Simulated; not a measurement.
Level of theory: DFT PBE, scalar-relativistic, plane waves, PAW. Several structures of Si2Bi2Se from a search were relaxed, and the powder pattern of one of them was computed from 10° to 70° in 2θ (λ = 1.5406 Å).

Cu Kα1 powder pattern (kinematic, no thermal factors).
```tsv
2θ (°)	relative intensity
14.60	1
16.16	30
22.22	10
25.53	100
26.37	72
29.05	27
29.44	14
30.55	40
36.88	12
39.35	22
39.93	3
41.84	7
42.66	52
42.67	15
42.94	2
44.81	8
44.86	3
45.91	5
49.40	14
49.89	16
50.86	25
52.28	16
52.45	11
52.68	2
52.69	6
54.29	5
55.03	5
57.43	4
58.56	6
59.87	2
60.21	5
61.09	2
61.29	5
63.59	5
63.63	2
65.01	2
65.64	8
67.30	5
67.69	13
68.11	7
68.43	3
68.89	6
69.03	9
69.04	2
```

Question: Which structure gives it?
A. Space group I4/mmm (No. 139), tetragonal, a = 3.754 Å, c = 16.790 Å. Si is surrounded by 4 Si at 2.65 Å and 4 Bi at 3.03 Å; Bi is surrounded by 4 Si at 3.03 Å, 4 Se at 3.22 Å and 5 Bi at 3.63–3.75 Å; Se has 8 Bi at 3.22 Å and 4 Se at 3.75 Å.
B. Space group Imm2 (No. 44), orthorhombic, a = 4.234 Å, b = 12.126 Å, c = 6.142 Å. Si is surrounded by 1 Se at 2.34 Å and 3 Bi at 2.74–2.75 Å; around Bi lie 3 Si at 2.74–2.75 Å; Se has 2 Si at 2.34 Å.
C. Space group P-3m1 (No. 164), trigonal, a = 3.813 Å, c = 9.822 Å. Si has 3 Si at 2.42 Å and 4 Bi at 3.18–3.30 Å; around Bi lie 3 Se at 3.05 Å, 4 Si at 3.18–3.30 Å and 6 Bi at 3.81 Å; around Se lie 6 Bi at 3.05 Å and 6 Se at 3.81 Å.
D. Space group Cmc2_1 (No. 36), orthorhombic, a = 12.148 Å, b = 7.335 Å, c = 7.009 Å. Si has 1 Se at 2.35 Å and 3 Bi at 2.74–2.76 Å; around Bi lie 3 Si at 2.74–2.76 Å; Se has 2 Si at 2.35 Å.

Answer: B. Its strongest line, at 2θ = 25.53°, has d = λ/(2 sin θ) = 3.486 Å and is the (1 0 1) reflection of the conventional Imm2 cell with a = 4.234 Å, b = 12.126 Å, c = 6.142 Å. The others have their strongest lines at 28.2° (Cmc2_1); 28.5° (P-3m1); 35.9° (I4/mmm). In energy it lies 6 meV/atom above the lowest of those shown.

These are computed cells and needn't be stable.

Cost: 4 of the runs behind this (PBE cell relaxation; inputs of 5 to 10 atoms) took 45 s to 4.2 min of wall time each, on one thread of AMD EPYC 9R45 (Zen 5). Launch command: `dft run input.yaml --threads 1 --pin off --max-ram 2560MiB --backend cpu --events-out ev --progress --plain --runs-dir out`. The hosts were shared, and the program was a development build.
